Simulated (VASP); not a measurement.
# Nb: energy along a vibration (SMASS = -2)

Nb, P4/nmm (no. 129), 2 atoms in the cell. PBE, energy along a line of displacements; PAW potentials Nb_pv (PBE set).

Space group without the displacement: Fm-3m (no. 225); Mode: longitudinal mode at X; Step along the mode (Å): 0.01.

## Input

INCAR:
```
SYSTEM = Nb
GGA = PE
PREC = Accurate
ENCUT = 320
EDIFF = 1E-7
ALGO = Normal
LREAL = .False.
LASPH = .True.
ISMEAR = 1
SIGMA = 0.15
ISYM = 0
LWAVE = .False.
LCHARG = .False.
IBRION = 0
SMASS = -2
POTIM = 1
NSW = 9
NELMIN = 4
IWAVPR = 11
KPAR = 2
```

KPOINTS:
```
Automatic mesh
0
Gamma
  13 13 9
  0 0 0
```

POSCAR:
```
Nb
1.0
    2.1150000000      2.1150000000      0.0000000000
   -2.1150000000      2.1150000000      0.0000000000
    0.0000000000      0.0000000000      4.2300000000
Nb
2
Direct
    0.0000000000      0.0000000000     -0.0047281324
    0.5000000000      0.5000000000      0.5047281324

    0.0000000000   0.0000000000   0.0050000000
    0.0000000000   0.0000000000  -0.0050000000
```

Commands:
```
cat potpaw_PBE.64/Nb_pv/POTCAR > POTCAR
mpirun -np 2 vasp_std > vasp.out
```

## Result

- Harmonic frequency (THz, negative if unstable): 5.19
- Force constant (eV/Å²): 5.12
- Cubic term (eV/Å³): 0.0
- Quartic term (eV/Å⁴): 50

Energy along the mode:

| Displacement (Å) | Energy (meV) |
|---|---|
| -0.040 | 4.221 |
| -0.030 | 2.343 |
| -0.020 | 1.031 |
| -0.010 | 0.256 |
| 0.000 | 0.000 |
| 0.010 | 0.256 |
| 0.020 | 1.031 |
| 0.030 | 2.343 |
| 0.040 | 4.221 |

OSZICAR:
```
N       E                     dE             d eps       ncg     rms          rms(c)
DAV:   1     0.140110299191E+03    0.14011E+03   -0.96662E+03 26405   0.113E+03
DAV:   2    -0.144711329562E+02   -0.15458E+03   -0.15281E+03 26463   0.462E+02
DAV:   3    -0.205336496565E+02   -0.60625E+01   -0.57580E+01 38076   0.809E+01
DAV:   4    -0.206375353666E+02   -0.10389E+00   -0.10229E+00 30808   0.948E+00
DAV:   5    -0.206403028594E+02   -0.27675E-02   -0.27648E-02 37972   0.119E+00    0.224E+01
DAV:   6    -0.197468292933E+02    0.89347E+00   -0.13864E+00 38067   0.148E+01    0.953E+00
DAV:   7    -0.195345145042E+02    0.21231E+00   -0.78604E-01 38865   0.105E+01    0.533E-01
DAV:   8    -0.195294977598E+02    0.50167E-02   -0.13302E-02 31710   0.136E+00    0.211E-01
DAV:   9    -0.195295294605E+02   -0.31701E-04   -0.44941E-04 34771   0.278E-01    0.154E-02
DAV:  10    -0.195295135313E+02    0.15929E-04   -0.15884E-05 36964   0.448E-02    0.109E-02
DAV:  11    -0.195295035238E+02    0.10008E-04   -0.47305E-06 34918   0.257E-02    0.784E-03
DAV:  12    -0.195295018724E+02    0.16513E-05   -0.92372E-07 35487   0.115E-02    0.140E-03
[... left out ...]
DAV:   1    -0.195275557800E+02    0.38234E-02   -0.18959E-01 28932   0.730E+00    0.913E-02
DAV:   2    -0.195295042080E+02   -0.19484E-02   -0.20154E-02 25371   0.143E+00    0.469E-02
DAV:   3    -0.195295144314E+02   -0.10223E-04   -0.48221E-04 34718   0.254E-01    0.319E-02
DAV:   4    -0.195295023466E+02    0.12085E-04   -0.14553E-04 26658   0.129E-01    0.119E-02
DAV:   5    -0.195295025299E+02   -0.18334E-06   -0.11241E-05 31209   0.416E-02    0.924E-03
DAV:   6    -0.195295012127E+02    0.13172E-05   -0.61710E-06 32030   0.424E-02    0.395E-03
DAV:   7    -0.195295014057E+02   -0.19300E-06   -0.21781E-06 36222   0.142E-02    0.390E-03
DAV:   8    -0.195295013632E+02    0.42484E-07   -0.53881E-08 19843   0.395E-03
      9 T=  1844. E= -.19291123E+02 F= -.19529501E+02 E0= -.19529677E+02  EK= 0.23838E+00 SP= 0.00E+00 SK= 0.00E+00
```

Limits: NELMIN = 4 forces that many electronic steps, so a loose EDIFF looks better here than it is.

VASP 6.6.1 took 1034 s on 2 cores (AMD EPYC 7R43 (Zen 3)), a shared host.
